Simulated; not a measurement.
The elements of this relaxed trial crystal are hidden behind letters.

```
lattice vectors (Å)
   2.4804   -5.7143    0.0000
   2.4804    5.7143    0.0000
   0.0000    0.0000    3.4956
fractional positions
X 0.5000 0.5000 0.0000
X 0.8758 0.1242 0.5000
X 0.1242 0.8758 0.5000
Z 0.6529 0.3471 0.5000
Z 0.3471 0.6529 0.5000
Q 0.0000 0.0000 0.0000
```

These are results of DFT PBE, scalar-relativistic, plane waves, PAW, not measurements. The final run on the 6-atom cell used 420 eV, a Γ-centred 6×6×8 mesh, 0.02 eV smearing and no spin polarisation.

- Space group: Cmmm (No. 65)
- Conventional cell: a = 4.961 Å, b = 11.429 Å, c = 3.496 Å
- Volume per atom: 16.51 Å³
- Density: 2.56 g/cm³
- Energy over the elements: −1.601 eV/atom
- Gap on the 6×6×8 mesh of the 6-atom cell: 1.87 eV

Energies are uncorrected and count from the elements' standard states at the same level.

Problem. X is an s-block element of period 3, Z is a p-block element of period 3 and Q is a p-block element of period 2. Which elements are they?

Solution. X = Mg, Z = S, Q = O, so the formula is Mg3S2O. Density times volume gives a mean mass of 2.56 × 16.51/1.6605 = 25.5 u per atom, and this set has 25.5 u. Among the elements that the hints allow, noble gases aside, only these give it. Mg on a site of symmetry mmm is surrounded by 4 S at 2.47 Å and 2 O at 2.48 Å; S has 5 Mg at 2.47–2.55 Å; around O lie 4 Mg at 2.25 Å and 2 Mg at 2.48 Å; 1 more site not described.

Kohn–Sham gaps at this level usually fall short of measured ones. Symmetry constrained the relaxation, so the result can be a saddle point. Another cell of Mg3S2O relaxed alike, in Ama2, lies 128 meV/atom lower, so this cell isn't the stable form at this level.

Wall-clock times, where recorded: PBE single point (6 atoms), 7 s; PBE cell relaxation (4 runs, 6 to 12 atoms), 35 s to 3.4 min each. They ran on one thread of Intel Xeon at 2.5 GHz (Skylake/Cascade Lake). Launch command: `dft run input.yaml --threads 1 --pin off --max-ram 2560MiB --backend cpu --events-out ev --progress --plain --runs-dir out`. This isn't a like-for-like benchmark. The hosts were shared, so the times are rough. The program was a development build.
